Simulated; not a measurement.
## The perfect armchair WSe2 nanoribbon (N = 6, bare edges)

Aim: is the armchair WSe2 nanoribbon (N = 6, bare edges) a metal or a semiconductor?

Main program and level: unnamed code; DFT PBE, plane waves, PAW; relaxation of a wire's period, in the first sound run; inputs show where later runs differ.

Report form: the programs' logs are mostly left out.

### 1. The starting structure

The cell holds 18 atoms: 6 W and 12 Se. Its edges and angles: a = 15.300 Å, b = 10.360 Å, c = 5.750 Å, α = 90.0°, β = 90.0°, γ = 90.0°. Vacuum lies along a and b. The structure's axis is c.

### 2. The relaxed wire

Band widths follow the bond lengths, so the wire is relaxed first. The atoms and the third cell vector are free; the box across stays fixed as vacuum. Moments are seeded so that a magnetic state can form if it lies lower. A Fermi-Dirac smearing is set since the result may be a metal. The pressure printed is a third of the stress's trace over the whole box, vacuum included; only the stress along the axis is relaxed.

The input, input.yaml:

```yaml
crystal:
  lattice:
    - [15.3, 0.0, 0.0]
    - [0.0, 10.36, 0.0]
    - [0.0, 0.0, 5.7504086811]
  atoms:
    - { symbol: W, position: [0.22875817, 0.5, 0.0], spin: 0.3 }
    - { symbol: W, position: [0.445751634, 0.5, 0.0] }
    - { symbol: W, position: [0.662745098, 0.5, 0.0] }
    - { symbol: Se, position: [0.22875817, 0.662162162, 0.333333333] }
    - { symbol: Se, position: [0.22875817, 0.337837838, 0.333333333] }
    - { symbol: Se, position: [0.445751634, 0.662162162, 0.333333333] }
    - { symbol: Se, position: [0.445751634, 0.337837838, 0.333333333] }
    - { symbol: Se, position: [0.662745098, 0.662162162, 0.333333333] }
    - { symbol: Se, position: [0.662745098, 0.337837838, 0.333333333] }
    - { symbol: W, position: [0.337254902, 0.5, 0.5] }
    - { symbol: W, position: [0.554248366, 0.5, 0.5] }
    - { symbol: W, position: [0.77124183, 0.5, 0.5], spin: 0.3 }
    - { symbol: Se, position: [0.337254902, 0.662162162, 0.833333333] }
    - { symbol: Se, position: [0.337254902, 0.337837838, 0.833333333] }
    - { symbol: Se, position: [0.554248366, 0.662162162, 0.833333333] }
    - { symbol: Se, position: [0.554248366, 0.337837838, 0.833333333] }
    - { symbol: Se, position: [0.77124183, 0.662162162, 0.833333333] }
    - { symbol: Se, position: [0.77124183, 0.337837838, 0.833333333] }
magnetization:
  spin_polarized: true
kpoints:
  mp_grid: { grid: [1, 1, 14] }
scf:
  occupations: { method: fermi_dirac, width: 0.05 }
hamiltonian:
  xc: pbe
relax:
  cell: { fix: [a, b, alpha, beta, gamma] }
  max_steps: 45
  f_tol: 0.03
```

Run with:

```
$ dft run input.yaml --threads 8 --pin off --max-ram 16384MiB --backend cpu --events-out ev --progress --plain --runs-dir out
```

Elapsed: 9.6 min, on 8 threads of Arm Neoverse V1, shared host; peak memory 5.5 GiB.

Relaxation path:

```
step  energy less that of the first step (eV)  largest force component (eV/Å)  pressure (GPa)  volume (Å³)
   1                                   0.0000                          2.2107           -1.27       911.49
   2                                  -0.9821                          0.5629            0.21       901.84
   3                                  -1.5345                          0.3781            0.38       893.03
   4                                  -1.5382                          0.4806           -0.19       903.89
   5                                  -1.6572                          0.1675           -0.09       901.37
   6                                  -1.6657                          0.0670            0.02       900.61
   7                                  -1.6687                          0.0194            0.00       900.89
  8*                                  -1.6680                          0.0194            0.00       900.89
```

Relaxation steps marked * repeat the geometry before them on a plane-wave basis chosen anew for their cell, so energy and pressure can jump there.

The run keeps the 4 symmetry operations that it works with, so distortions that break them were not tested.

```
cell as run  before  after  change
      c (Å)   5.750  5.684  -1.2 %
```

The atoms that moved most (Å, along periodic axes as changes of fractional coordinates times the final cell, across vacuum about the mean position):

```
atom      dx      dy      dz  length
  W1   0.476   0.000   0.171   0.506
 W12  -0.476   0.000   0.171   0.506
Se14   0.022  -0.168  -0.080   0.188
 Se9  -0.022  -0.168  -0.080   0.188
Se13   0.022   0.168  -0.080   0.188
 Se8  -0.022   0.168  -0.080   0.188
  W3   0.123   0.000   0.118   0.171
 W10  -0.123   0.000   0.118   0.171
```

Final coordinates:

```cif
data_structure
_symmetry_space_group_name_H-M 'P 1'
_symmetry_Int_Tables_number 1
_cell_length_a 15.3000
_cell_length_b 10.3600
_cell_length_c 5.6835
_cell_angle_alpha 90.000
_cell_angle_beta 90.000
_cell_angle_gamma 90.000
_cell_volume 900.89
loop_
_atom_site_label
_atom_site_type_symbol
_atom_site_fract_x
_atom_site_fract_y
_atom_site_fract_z
_atom_site_occupancy
W1 W 0.25984 0.50000 0.03017 1
W2 W 0.44239 0.50000 0.98987 1
W3 W 0.67081 0.50000 0.02075 1
Se4 Se 0.22077 0.66132 0.32621 1
Se5 Se 0.22077 0.33868 0.32621 1
Se6 Se 0.44235 0.65669 0.33409 1
Se7 Se 0.44235 0.34331 0.33409 1
Se8 Se 0.66131 0.67841 0.31931 1
Se9 Se 0.66131 0.32159 0.31931 1
W10 W 0.32919 0.50000 0.52075 1
W11 W 0.55761 0.50000 0.48987 1
W12 W 0.74016 0.50000 0.53017 1
Se13 Se 0.33869 0.67841 0.81931 1
Se14 Se 0.33869 0.32159 0.81931 1
Se15 Se 0.55765 0.65669 0.83409 1
Se16 Se 0.55765 0.34331 0.83409 1
Se17 Se 0.77923 0.66132 0.82621 1
Se18 Se 0.77923 0.33868 0.82621 1
```

This step gave:

* energy at zero smearing: -127940.4286 eV
* cell length along the wire: 5.684 Å

The cell's length comes to 5.684 Å with no moment.

### 3. Bands of the perfect wire

This step: DFT PBE, plane waves, PAW; bands of a perfect wire.

At the relaxed period the bands are computed along the axis; those that cross an energy going forward count the channels that a perfect wire would open there.

The input, input.yaml:

```yaml
crystal:
  lattice:
    - [15.3, 0.0, 0.0]
    - [0.0, 10.36, 0.0]
    - [0.0, 0.0, 5.6835361858]
  atoms:
    - { symbol: W, position: [0.25984367, 0.5, 0.030165261] }
    - { symbol: W, position: [0.442386862, 0.5, 0.989868936] }
    - { symbol: W, position: [0.670809883, 0.5, 0.020750934] }
    - { symbol: Se, position: [0.220767794, 0.661323787, 0.326214113] }
    - { symbol: Se, position: [0.220767794, 0.338676213, 0.326214113] }
    - { symbol: Se, position: [0.442352567, 0.656687271, 0.334086131] }
    - { symbol: Se, position: [0.442352567, 0.343312729, 0.334086131] }
    - { symbol: Se, position: [0.661313896, 0.67840878, 0.31930719] }
    - { symbol: Se, position: [0.661313896, 0.32159122, 0.31930719] }
    - { symbol: W, position: [0.329190117, 0.5, 0.520750934] }
    - { symbol: W, position: [0.557613138, 0.5, 0.489868936] }
    - { symbol: W, position: [0.74015633, 0.5, 0.530165261] }
    - { symbol: Se, position: [0.338686104, 0.67840878, 0.81930719] }
    - { symbol: Se, position: [0.338686104, 0.32159122, 0.81930719] }
    - { symbol: Se, position: [0.557647433, 0.656687271, 0.834086131] }
    - { symbol: Se, position: [0.557647433, 0.343312729, 0.834086131] }
    - { symbol: Se, position: [0.779232206, 0.661323787, 0.826214113] }
    - { symbol: Se, position: [0.779232206, 0.338676213, 0.826214113] }
kpoints:
  mp_grid: { grid: [1, 1, 15] }
  band_path: { path: ["Γ", Z], npoints: 90 }
scf:
  occupations: { method: fermi_dirac, width: 0.05 }
hamiltonian:
  xc: pbe
output:
  dos: { e_range: [-5, 4] }
  write_potential: true
  write_density: true
  volumetric_format: npy
```

Elapsed: 4.2 min, on 8 threads; peak memory 10 GiB; 33 min of CPU time.

Numbers from this step:

```
energy at zero smearing : -127940.4288 eV
band gap                : 0.2763 eV
```

Electronic bands along the path, in eV, zero at the Fermi level; v1 is the highest filled band, c1 the lowest empty one:

```
  point     v4     v3     v2     v1    c1    c2    c3    c4
      Γ  -0.60  -0.48  -0.45  -0.20  0.09  0.34  0.62  0.65
halfway  -0.46  -0.44  -0.32  -0.19  0.47  0.51  0.55  0.63
      Z  -0.37  -0.37  -0.30  -0.30  0.40  0.40  0.58  0.58
```

The gap is 0.276 eV, with spin left out.

On this path the gap is indirect, 0.28 eV, with the valence top between Γ and Z and the conduction bottom at Γ. The least direct gap is 0.30 eV.

### 4. At a strained period, period over the relaxed period 0.96, k-mesh 1×1×11

This step: DFT PBE, plane waves, PAW; relaxation at a fixed period.

The period is set to 0.96 times the relaxed one and the atoms relax within it: strain changes bond lengths and angles, which shifts the bands against each other. Against the first PBE run of this kind, the mesh along the wire has 11 points against 15.

The cell differs from the one that the last finished run ended in (c 5.684 → 5.456 Å).

input.yaml: that of step 3 with these lines changed.

```diff
@@ -4,5 +4,5 @@
     - [0.0, 10.36, 0.0]
-    - [0.0, 0.0, 5.6835361858]
+    - [0.0, 0.0, 5.4561947384]
   atoms:
-    - { symbol: W, position: [0.25984367, 0.5, 0.030165261] }
+    - { symbol: W, position: [0.25984367, 0.5, 0.030165261], spin: 0.3 }
     - { symbol: W, position: [0.442386862, 0.5, 0.989868936] }
@@ -17,3 +17,3 @@
     - { symbol: W, position: [0.557613138, 0.5, 0.489868936] }
-    - { symbol: W, position: [0.74015633, 0.5, 0.530165261] }
+    - { symbol: W, position: [0.74015633, 0.5, 0.530165261], spin: 0.3 }
     - { symbol: Se, position: [0.338686104, 0.67840878, 0.81930719] }
@@ -24,4 +24,6 @@
     - { symbol: Se, position: [0.779232206, 0.338676213, 0.826214113] }
+magnetization:
+  spin_polarized: true
 kpoints:
-  mp_grid: { grid: [1, 1, 15] }
+  mp_grid: { grid: [1, 1, 11] }
   band_path: { path: ["Γ", Z], npoints: 90 }
@@ -31,6 +33,6 @@
   xc: pbe
+relax:
+  max_steps: 40
+  f_tol: 0.02
 output:
-  dos: { e_range: [-5, 4] }
-  write_potential: true
-  write_density: true
-  volumetric_format: npy
+  stress: true
```

It took 12 min on 8 threads; peak memory 9.9 GiB.

Step by step:

```
step  energy less that of the first step (eV)  largest force component (eV/Å)
   1                                   0.0000                          0.6686
   2                                  -0.0545                          0.5151
   3                                  -0.1911                          0.0959
   4                                  -0.1879                          0.1049
   5                                  -0.1929                          0.0375
   6                                  -0.1931                          0.0252
   7                                  -0.1933                          0.0120
```

Relaxation step 4 was tried and not accepted.

The run keeps the 4 symmetry operations that it works with, so distortions that break them were not tested.

The atoms that moved most (Å):

```
atom      dx      dy      dz  length
  W1  -0.095   0.000  -0.033   0.101
 W12   0.095   0.000  -0.033   0.101
Se18   0.096  -0.012   0.020   0.098
Se17   0.096   0.012   0.020   0.098
 Se5  -0.096  -0.012   0.020   0.098
 Se4  -0.096   0.012   0.020   0.098
  W3   0.031   0.000  -0.021   0.038
 W10  -0.031   0.000  -0.021   0.038
```

Final coordinates:

```xyz
18
Lattice="15.3000 0.0000 0.0000 0.0000 10.3600 0.0000 0.0000 0.0000 5.4562" Properties=species:S:1:pos:R:3
W     3.8803    5.1800    0.1320
W     6.7562    5.1800    5.3740
W    10.2945    5.1800    0.0922
Se    3.2822    6.8633    1.8003
Se    3.2822    3.4967    1.8003
Se    6.7583    6.8152    1.8255
Se    6.7583    3.5448    1.8255
Se   10.1375    7.0381    1.7594
Se   10.1375    3.3219    1.7594
W     5.0055    5.1800    2.8203
W     8.5438    5.1800    2.6459
W    11.4197    5.1800    2.8601
Se    5.1625    7.0381    4.4875
Se    5.1625    3.3219    4.4875
Se    8.5417    6.8152    4.5536
Se    8.5417    3.5448    4.5536
Se   12.0178    6.8633    4.5284
Se   12.0178    3.4967    4.5284
```

This step gave:

* energy at zero smearing: -127940.2089 eV
* band gap: 0.172 eV

The gap is 0.172 eV, against 0.276 eV under PBE at the relaxed period, with no moment.

### 5. Strain along the wire, period over the relaxed period 0.98, k-mesh 1×1×11

The period is set to 0.98 times the relaxed one and the atoms relax within it: strain changes bond lengths and angles, which shifts the bands against each other. Against the first PBE run of this kind, the mesh along the wire has 11 points against 15.

The cell differs from the one that the last finished run ended in (c 5.456 → 5.570 Å).

input.yaml: that of step 4 with these lines changed.

```diff
@@ -4,3 +4,3 @@
     - [0.0, 10.36, 0.0]
-    - [0.0, 0.0, 5.4561947384]
+    - [0.0, 0.0, 5.5698654621]
   atoms:
```

Wall time 11 min (8 threads); peak memory 10 GiB.

The steps of the relaxation:

```
step  energy less that of the first step (eV)  largest force component (eV/Å)
   1                                   0.0000                          0.3260
   2                                   0.0281                          0.3359
   3                                  -0.0426                          0.0578
   4                                  -0.0432                          0.0286
   5                                  -0.0433                          0.0067
```

Relaxation step 2 was tried and not accepted.

Forces are held to the 4 operations that the run works with; a distortion that breaks them can't arise in this run.

The atoms that moved most (Å):

```
atom      dx      dy      dz  length
Se18   0.044  -0.006   0.009   0.046
Se17   0.044   0.006   0.009   0.046
 Se5  -0.044  -0.006   0.009   0.046
 Se4  -0.044   0.006   0.009   0.046
 W12   0.043   0.000  -0.016   0.046
  W1  -0.043   0.000  -0.016   0.046
 W10  -0.015   0.000  -0.008   0.017
  W3   0.015   0.000  -0.008   0.017
```

The relaxed structure:

```xyz
18
Lattice="15.3000 0.0000 0.0000 0.0000 10.3600 0.0000 0.0000 0.0000 5.5699" Properties=species:S:1:pos:R:3
W     3.9331    5.1800    0.1517
W     6.7612    5.1800    5.5006
W    10.2787    5.1800    0.1073
Se    3.3335    6.8577    1.8261
Se    3.3335    3.5023    1.8261
Se    6.7637    6.8087    1.8627
Se    6.7637    3.5513    1.8627
Se   10.1267    7.0351    1.7861
Se   10.1267    3.3249    1.7861
W     5.0213    5.1800    2.8923
W     8.5388    5.1800    2.7157
W    11.3669    5.1800    2.9367
Se    5.1733    7.0351    4.5710
Se    5.1733    3.3249    4.5710
Se    8.5363    6.8087    4.6477
Se    8.5363    3.5513    4.6477
Se   11.9665    6.8577    4.6110
Se   11.9665    3.5023    4.6110
```

The gap is 0.231 eV, against 0.276 eV under PBE at the relaxed period, with no moment.

### 6. Strain along the wire, period over the relaxed period 1.02, k-mesh 1×1×11

The period is set to 1.02 times the relaxed one and the atoms relax within it: strain changes bond lengths and angles, which shifts the bands against each other. Against the first PBE run of this kind, the mesh along the wire has 11 points against 15.

The cell differs from the one that the last finished run ended in (c 5.570 → 5.797 Å).

input.yaml: that of step 5 with these lines changed.

```diff
@@ -4,3 +4,3 @@
     - [0.0, 10.36, 0.0]
-    - [0.0, 0.0, 5.5698654621]
+    - [0.0, 0.0, 5.7972069095]
   atoms:
```

Run time: 10 min. Hardware: 8 threads; peak memory 10 GiB; 83 min of CPU time.

Step by step:

```
step  energy less that of the first step (eV)  largest force component (eV/Å)
   1                                   0.0000                          0.2895
   2                                   0.0562                          0.4157
   3                                  -0.0420                          0.0429
   4                                  -0.0426                          0.0160
```

Relaxation step 2 was tried and not accepted.

Forces are held to the 4 operations that the run works with; a distortion that breaks them can't arise in this run.

The atoms that moved most (Å):

```
atom      dx      dy      dz  length
Se17  -0.047  -0.006  -0.007   0.048
Se18  -0.047   0.006  -0.007   0.048
 Se4   0.047  -0.006  -0.007   0.048
 Se5   0.047   0.006  -0.007   0.048
  W1   0.042   0.000   0.015   0.045
 W12  -0.042   0.000   0.015   0.045
  W3  -0.015   0.000   0.009   0.018
 W10   0.015   0.000   0.009   0.018
```

The relaxed structure:

```xyz
18
Lattice="15.3000 0.0000 0.0000 0.0000 10.3600 0.0000 0.0000 0.0000 5.7972" Properties=species:S:1:pos:R:3
W     4.0176    5.1800    0.1899
W     6.7724    5.1800    5.7481
W    10.2485    5.1800    0.1295
Se    3.4244    6.8450    1.8837
Se    3.4244    3.5150    1.8837
Se    6.7723    6.7961    1.9343
Se    6.7723    3.5639    1.9343
Se   10.1136    7.0226    1.8440
Se   10.1136    3.3374    1.8440
W     5.0515    5.1800    3.0281
W     8.5276    5.1800    2.8495
W    11.2824    5.1800    3.0885
Se    5.1864    7.0226    4.7426
Se    5.1864    3.3374    4.7426
Se    8.5277    6.7961    4.8329
Se    8.5277    3.5639    4.8329
Se   11.8756    6.8450    4.7823
Se   11.8756    3.5150    4.7823
```

The gap is 0.283 eV, against 0.276 eV under PBE at the relaxed period, with no moment.

[end of part 1 of 2]

[Logs are printed without paths, hosts, clocks, repeated set-up lines and the standing remarks that a program may print on its own settings, such as how far it seeks lower states.]

[Hosts, paths, dates, database ids (printed as entryN), source tags and the programs' standing remarks are cut or masked in the printed files.]
